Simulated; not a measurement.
Zincblende SnS, 2 atoms and 20 valence electrons in a cell of about 68 Å³, was run 12 times, each time on 2 threads of Arm Neoverse V2 (shared host). The times are single readings and vary with the host's load.

```json
{"run": "relaxation, PBE", "k mesh": "8×8×8", "irreducible k": "29", "cutoff (eV)": "420", "plane waves": "1363", "bands": "14", "SCF iterations": "55", "wall time": "8.2 s", "peak host memory (GiB)": "0.35"}
{"run": "relaxation, r2SCAN", "k mesh": "6×6×6", "irreducible k": "16", "cutoff (eV)": "500", "plane waves": "1759", "bands": "14", "SCF iterations": "23", "wall time": "8.2 s", "peak host memory (GiB)": "0.53"}
{"run": "bands, PBE", "k mesh": "8×8×8", "irreducible k": "29", "cutoff (eV)": "420", "plane waves": "1363", "bands": "14", "SCF iterations": "8", "wall time": "?", "peak host memory (GiB)": "?"}
{"run": "single point, r2SCAN", "k mesh": "8×8×8", "irreducible k": "29", "cutoff (eV)": "500", "plane waves": "1759", "bands": "14", "SCF iterations": "7", "wall time": "?", "peak host memory (GiB)": "?"}
{"run": "single point, HSE06", "k mesh": "6×6×6", "irreducible k": "16", "cutoff (eV)": "420", "plane waves": "1363", "bands": "14", "SCF iterations": "15", "wall time": "62 s", "peak host memory (GiB)": "1.7"}
{"run": "single point, PBE+SOC", "k mesh": "8×8×8", "irreducible k": "29", "cutoff (eV)": "420", "plane waves": "1363", "bands": "28", "SCF iterations": "7", "wall time": "8.2 s", "peak host memory (GiB)": "0.49"}
{"run": "single point, PBE0", "k mesh": "6×6×6", "irreducible k": "16", "cutoff (eV)": "420", "plane waves": "1363", "bands": "14", "SCF iterations": "16", "wall time": "?", "peak host memory (GiB)": "?"}
{"run": "single point, LDA", "k mesh": "8×8×8", "irreducible k": "29", "cutoff (eV)": "420", "plane waves": "1363", "bands": "14", "SCF iterations": "7", "wall time": "2.2 s", "peak host memory (GiB)": "0.33"}
{"run": "relaxation, PBEsol", "k mesh": "6×6×6", "irreducible k": "16", "cutoff (eV)": "420", "plane waves": "1291", "bands": "14", "SCF iterations": "23", "wall time": "2.7 s", "peak host memory (GiB)": "0.32"}
{"run": "relaxation, LDA", "k mesh": "6×6×6", "irreducible k": "16", "cutoff (eV)": "420", "plane waves": "1243", "bands": "14", "SCF iterations": "23", "wall time": "?", "peak host memory (GiB)": "?"}
{"run": "single point, HSE06+SOC", "k mesh": "4×4×4", "irreducible k": "8", "cutoff (eV)": "420", "plane waves": "1363", "bands": "28", "SCF iterations": "19", "wall time": "?", "peak host memory (GiB)": "?"}
{"run": "relaxation, HSE06", "k mesh": "4×4×4", "irreducible k": "8", "cutoff (eV)": "420", "plane waves": "1363", "bands": "14", "SCF iterations": "53", "wall time": "?", "peak host memory (GiB)": "?"}
```

**Question.** What time and memory did the runs marked ? need?

**Answer.**
```
                    run  wall time  peak host memory (GiB)
     single point, PBE0       62 s                     1.7
   single point, r2SCAN      4.5 s                    0.53
      relaxation, HSE06       29 s                    0.79
        relaxation, LDA      3.4 s                    0.33
single point, HSE06+SOC      100 s                     1.5
             bands, PBE      2.6 s                    0.34
```

Only the levels marked +SOC include spin-orbit coupling.
